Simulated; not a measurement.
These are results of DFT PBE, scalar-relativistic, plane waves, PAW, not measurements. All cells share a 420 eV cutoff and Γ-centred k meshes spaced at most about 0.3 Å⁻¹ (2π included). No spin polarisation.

Each guess is relaxed in cell and atoms at zero pressure, on a coarse mesh first where it starts far from rest and then on a converged one. The steps can't lower the symmetry of the start, but it can rise. Energies are static (0 K, no zero-point motion).

Two unrelaxed guesses for BeZn3Te4:

A.

```xyz
8
Lattice="5.7437 0.0000 0.0000 0.0000 5.7437 0.0000 0.0000 0.0000 5.7437" Properties=species:S:1:pos:R:3 pbc="T T T"
Be    2.8719    2.8719    2.8719
Zn    0.0000    0.0000    2.8719
Zn    0.0000    2.8719    0.0000
Zn    2.8719    0.0000    0.0000
Te    1.4359    1.4359    1.4359
Te    1.4359    4.3078    4.3078
Te    4.3078    1.4359    4.3078
Te    4.3078    4.3078    1.4359
```

B.

```xyz
8
Lattice="-2.8719 2.8719 5.7437 2.8719 -2.8719 5.7437 2.8719 2.8719 -5.7437" Properties=species:S:1:pos:R:3 pbc="T T T"
Be    0.0000    0.0000    5.7437
Zn    0.0000    0.0000    0.0000
Zn    2.8719    0.0000    2.8719
Zn    0.0000    2.8719    2.8719
Te    1.4359    1.4359    7.1797
Te    1.4359    1.4359    1.4359
Te    1.4359   -1.4359    4.3078
Te   -1.4359    1.4359    4.3078
```

Task: Where do they end, and which end is lower?

Result: B ends lower, by 6 meV/atom. A: P-43m at 23.7 Å³/atom → P-43m at 27.7 Å³/atom; B: I-42m at 23.7 Å³/atom → I-42m at 27.6 Å³/atom. Counting Te atoms around Be and Zn (those within 1.25 times the shortest such distance or 1.15 times the sum of covalent radii, 1.27 where that leaves under three), the end of A and the end of B both have Be 4, Zn 4. End of A. Conventional cell: a = 6.048 Å. Around Be lie 4 Te at 2.49 Å; Zn is surrounded by 4 Te at 2.66 Å; Te has 1 Be at 2.49 Å and 3 Zn at 2.66 Å. End of B. Conventional cell: a = 6.050 Å, c = 12.076 Å. Be is surrounded by 4 Te at 2.47 Å; Zn on a site of symmetry -42m has 4 Te at 2.68 Å; Te has 1 Be at 2.47 Å and 3 Zn at 2.66–2.68 Å; 1 more site not described.

Cells without such a test can be saddle points. Shaken at random and relaxed again, the end of A came back. These runs have no spin–orbit coupling, which can matter for Te.
